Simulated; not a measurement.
# Slab of hcp Zn (0001), 4 layers

The slab is cut from the hcp crystal, the stable phase, as relaxed on PAW files (15.32 Å³/atom), with 16 Å of vacuum and a dipole correction:

```xyz
4
Lattice="2.6356 0.0000 0.0000 -1.3178 2.2825 0.0000 0.0000 0.0000 23.6388" Properties=species:S:1:pos:R:3 pbc="T T T"
Zn    1.9767    0.3804    8.0000
Zn   -0.6589    1.9021   10.5463
Zn    1.9767    0.3804   13.0925
Zn   -0.6589    1.9021   15.6388
```

Computed with an electronic-structure code; functional PBE, scalar-relativistic. Settings: a Γ-centred 16×16×1 k mesh, Fermi–Dirac smearing of 0.08 eV, no spin polarisation. Methods: LAPW: all electrons, basis error target 1 meV/atom; PAW: frozen-core files, cutoff 420 eV.

The bulk energy comes from a cell in the slab's orientation on a 16×16×7 mesh. The surface energy is (E(slab) − N·E(bulk))/2A at zero smearing, the mean of both faces; thin slabs carry quantum-size effects.

Question: As cut, the LAPW slab lies 0.256 eV above 4 atoms of bulk. What surface energy is that?

Answer: Over two faces of 6.02 Å² it is 21.3 meV/Å², and times 16.02 J/m² per eV/Å² that gives γ = 0.341 J/m².

Question: What do relaxation and the other method give, and what work function comes out?

Answer: 

```
method  γ as cut (J/m²)  γ relaxed (J/m²)  Φ as cut (eV)  Φ relaxed (eV)
  LAPW            0.341             0.294           3.91            4.01
   PAW            0.340             0.294           3.91            4.01
```

Question: How do the spacings between the planes relax?

Answer: From the bottom face up: d12 -2.5 % of 2.546 Å, d23 -6.9 % of 2.546 Å, d34 -2.5 % of 2.546 Å.

Question: A field of 0.1 V/Å is applied along the normal, atoms held. What follows?

Answer: LAPW finds an induced dipole of 0.0345 e·Å a cell (PAW 0.0345), that is 10.38 Å for 4πα over the area, against 7.34 Å between the outer atoms.

Question: A 2p core hole is made on one atom of each kind in every 1×1 cell (PAW hole dataset, neutral cell, valence without spin). What does it cost by layer?

Answer: layer 1 1025.81 eV, layer 2 1025.95 eV. Shifts between layers mean more than the absolute values, and a whole layer of holes screens otherwise than one hole.

Question: In the relaxed 1×1 cell, replace the outer, then the middle Zn by Ga, which changes a whole layer. What shift does this Z+1 picture give?

Answer: E(outer) − E(middle) = -0.13 eV by LAPW and -0.13 eV by PAW; a positive value puts the surface line at higher binding energy.

Time and hardware: 13 timed runs behind this (inputs of 2 to 4 atoms) took 2.3 s to 1.7 min of wall time each (median 35 s), on one thread of Intel Xeon Platinum 8375C (Ice Lake). Launch command: `dft run input.yaml --threads 1 --pin off --max-ram 3584MiB --backend cpu --events-out ev --progress --plain --runs-dir out`. The hosts were shared with other jobs. The program was a development build.
